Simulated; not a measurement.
## How far is this SnS2 from the hull?

Theory: DFT PBE+D3(BJ), scalar-relativistic, plane waves, PAW. Settings: cutoff 420 eV, Γ-centred meshes spaced at most about 0.3 Å⁻¹, and about 0.25 Å⁻¹ or finer for metals (2π included), Gaussian smearing. No spin polarisation.

The zero of energy is the elements' standard structures at the same level; no fitted shifts are applied. The references include grey tin.

All energies are static (0 K, no zero-point motion).

The competitors are the elements and 3 reference phases of this chemical system (from databases or known types: Sn2S3, SnS, SnS2), relaxed at the same level; other known phases may be missing.

The candidate was reached from: sheets of the GaS2 type stacked, one a cell.

```
Sn S
1.0
     3.86662    0.00000    0.00000
    -1.93331    3.34859    0.00000
     0.00000    0.00000    5.97698
Sn S
1 2
Cartesian
  0.0000 0.0000 1.0947
  1.9333 1.1162 5.7498
  0.0000 0.0000 3.3370
```

**Question.** Where does it stand against these competitors?

**Answer.** Not the lowest form: another structure of the same formula lies lower. Its formation energy is 0.028 eV/atom. The lowest competing phase at this composition is this:

```csv
phase,space group,source,share of atoms,ΔE_f (eV/atom)
SnS2,P-3m1 (No. 164),Materials Project,1.0000,-0.462
```

The candidate lies 0.49 eV/atom above this phase. The candidate matches no cell in the subsets of the Crystallography Open Database and the Materials Project at hand. The margin is far too high for a likely synthesis.
